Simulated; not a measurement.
La, simple cubic: geometry optimisation

Computed with an electronic-structure code, DFT, BLYP, plane waves (420 eV) with PAW, scalar-relativistic. The PAW files were generated under PBE, with cores re-solved for the functional.

k-point mesh 9×9×9, Fermi-Dirac smearing 0.1 eV, no spin polarisation. Cell and atoms relax.

Starting structure:

```yaml
crystal:
  lattice:
    - [3.43156, 0.00000, 0.00000]
    - [0.00000, 3.43156, 0.00000]
    - [0.00000, 0.00000, 3.43156]
  atoms:
    - { symbol: La, position: [0.00000, 0.00000, 0.00000] }
```

Question: The pressure at the start is 0.2 GPa. By how much does the volume change?

Answer: From 40.41 to 40.74 Å³ per atom, 0.8 %. The final cell has a = 3.441 Å.

Question: How much energy does the relaxation gain?

Answer: 0.2 meV per atom.

Path of the relaxation (the plane waves are chosen anew near the end, which can shift the energy a little):

```csv
step,E − E(final) (meV/atom),V (Å³/atom),P (GPa),max force (eV/Å)
0,0.18,40.409,0.17,0.000
1,0.04,40.613,0.07,0.000
2,0.01,40.742,0.00,0.000
3,0.00,40.742,0.00,0.000
```

Run time: the BLYP relaxation behind this needed 2.4 s (wall time) on 2 threads of Arm Neoverse V2. The host was shared, and the program was a development build.
